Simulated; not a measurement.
## Infrared modes and screening in SrHfO₃ (cubic perovskite)

Perturbation theory with PBEsol on the PBEsol cell, ground state and force constants on a 6×6×6 mesh. Spin-unpolarised throughout. Whether this structure exists isn't addressed.

The symmetry is Pm-3m (No. 221, cubic); conventional cell a = 4.106 Å, 13.84 Å³ an atom. Around Sr lie 12 O at 2.90 Å; around Hf lie 6 O at 2.05 Å; around O lie 2 Hf at 2.05 Å and 4 Sr at 2.90 Å.

```xyz
5
Lattice="4.1058 0.0000 0.0000 0.0000 4.1058 0.0000 0.0000 0.0000 4.1058" Properties=species:S:1:pos:R:3 pbc="T T T"
Sr    0.0000    0.0000    0.0000
Hf    2.0529    2.0529    2.0529
O     2.0529    2.0529    0.0000
O     2.0529    0.0000    2.0529
O     0.0000    2.0529    2.0529
```

Optical modes without the longitudinal term (negative means imaginary):
```tsv
ω (cm⁻¹)	degeneracy	IR intensity, summed over the level ((D/Å)²/amu)
-59	3	39.86
120	3	0.00
179	3	36.00
588	3	64.99
```

One optical level at Γ is imaginary (59i cm⁻¹, printed negative), so this structure is unstable at this level. Of the real levels 2 are infrared active, the strongest at 588 cm⁻¹.

ε∞: 4.47 in all directions. Born charges, averaged over directions: Sr +2.59, Hf +5.76, O -2.78 e.

For comparison, on the r2SCAN cell the mean ε∞ is 4.06 with r2SCAN (ground state on 6×6×6; least gap 4.37 eV), 4.39 with PBE (ground state on 6×6×6; least gap 3.82 eV).

Spin-orbit coupling is left out, which matters wherever the heavy atoms make up the band edges.

Time and hardware: 8 timed runs behind this took 2.2 to 54 s of wall time each (median 9.5 s), on 2 threads of AMD EPYC 7R13 (Zen 3). Of these: PBE band structure (5 atoms), 2.2 s; r2SCAN single point (5 atoms), 3.2 s; PBEsol relaxation (5 atoms), 7.6 s; PBE relaxation (5 atoms), 9.1 s; r2SCAN relaxation (5 atoms), 9.8 s; PBEsol phonon run, 54 s. This isn't a like-for-like benchmark. The hosts were shared, and the program was a development build.
